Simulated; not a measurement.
Polymorphs of Zn3SnO

Theory: DFT PBE, scalar-relativistic, plane waves, PAW. All cells share a 420 eV cutoff and Γ-centred k meshes spaced at most about 0.3 Å⁻¹ (about 0.25 or finer for metals, 2π included). No spin polarisation.

The zero of energy is the elements' standard structures at the same level (O₂ as a molecule); no fitted shifts are applied. The references include grey tin.

These are static total energies at zero pressure. Only the structures computed here compete, so a lower one can exist. For metals, differences of a few meV/atom aren't resolved.

Invented guesses were relaxed alike, and ends that match in structure were merged. ΔE counts from the first row. Coordination counts Sn or Zn atoms around O (for each partner element, those within 1.25 times its shortest distance or 1.15 times the sum of covalent radii, where it is the nearest in units of that sum or under 1.3; the shortest distance is added where it is long for a bond). The ends were matched against large subsets of the Crystallography Open Database and the Materials Project, so a missing match doesn't prove that a structure is unreported.

| # | reached from | type and space group | atoms | Å³/atom | coordination | ΔE (meV/atom) | gap on mesh (eV) | in databases |
| --- | --- | --- | --- | --- | --- | --- | --- | --- |
| 1 | RbSnF3 type (P1), changed on relaxing | Pm (No. 6) | 5 | 17.5 | O 4 | 0 | 0.00 | no match |
| 2 | a cell proposed by chemical analogy | P3m1 (No. 156) | 5 | 17.4 | O 4 | 8 | 0.00 | no match |
| 3 | CuGeO3 type (Pmma) | Pmma (No. 51) | 10 | 17.2 | O 4 | 50 | 0.00 | no match |
| 4 | random cell | P4mm (No. 99) | 5 | 18.2 | O 5 | 112 | 0.00 | no match |
| 5 | TiPbO3 type (P4mm) | P4mm (No. 99) | 5 | 18.3 | O 5 | 113 | 0.00 | no match |
| 6 | NaTaO3 type (P4/mbm) | P4/mbm (No. 127) | 10 | 17.2 | O 4 | 127 | 0.00 | no match |
| 7 | Mn3GaN type (Pm-3m) | antiperovskite, Pm-3m (No. 221) | 5 | 16.4 | O 6 | 250 | 0.00 | no match |
| 8 | random cell | Cmmm (No. 65) | 5 | 26.1 | O 2 | 324 | 0.00 | no match |
| 9 | random cell | P6/mmm (No. 191) | 5 | 21.8 | O 2 | 380 | 0.00 | no match |
| 10 | Mn3GaC type (Pm-3m) | antiperovskite, Pm-3m (No. 221) | 5 | 26.3 | O 12 from 3.6 Å | 1138 | 0.00 | no match |

The lowest: Space group Pm (No. 6), monoclinic, a = 4.888 Å, b = 3.202 Å, c = 5.605 Å, β = 93.3°. Zn on its first site is surrounded by 2 O at 2.03 Å, 2 Zn at 2.62 Å and 2 Sn at 2.94–2.95 Å; Zn on its second site has 1 O at 2.06 Å, 1 Zn at 2.85 Å and 4 Sn at 2.91–2.97 Å; Zn on its third site is surrounded by 1 O at 1.95 Å, 2 Zn at 2.62 Å, 1 Zn at 2.85 Å and 2 Sn at 3.02 Å; Sn is surrounded by 8 Zn at 2.91–3.02 Å and 2 Sn at 3.20 Å; O is surrounded by 4 Zn at 1.95–2.06 Å. Its energy over the elements is −0.37 eV/atom. Whether it is stable depends on the other phases of the system, which aren't compared here. An observed structure of this formula, if there is one, may be missing.

```yaml
crystal:
  lattice:
    - [4.88795, 0.00000, 0.00000]
    - [0.00000, 3.20195, 0.00000]
    - [-0.32033, 0.00000, 5.59618]
  atoms:
    - { symbol: Zn, position: [0.30464, 0.50000, 0.51311] }
    - { symbol: Zn, position: [0.62193, 0.00000, 0.94050] }
    - { symbol: Zn, position: [0.89097, 0.00000, 0.40575] }
    - { symbol: Sn, position: [0.11862, 0.50000, 0.00545] }
    - { symbol: O, position: [0.55384, 0.00000, 0.57519] }
```

The second: Space group P3m1 (No. 156), trigonal, a = 3.252 Å, c = 9.523 Å. Zn on its first site has 1 O at 1.94 Å and 3 Sn at 2.92 Å; Zn on its second site is surrounded by 3 O at 2.05 Å and 3 Zn at 2.78 Å; Sn is surrounded by 3 Zn at 2.92 Å, 3 Zn at 3.12 Å and 6 Sn at 3.25 Å; O has 4 Zn at 1.94–2.05 Å, 6 O at 3.25 Å and 3 Zn at 3.43 Å; 1 more site not described. Counting Sn or Zn atoms around O, the first and the second both have O 4. Cells relaxed within their symmetry can be saddle points. Some structure types and database cells were kept out of the candidates from the start, so a known form may be missing.
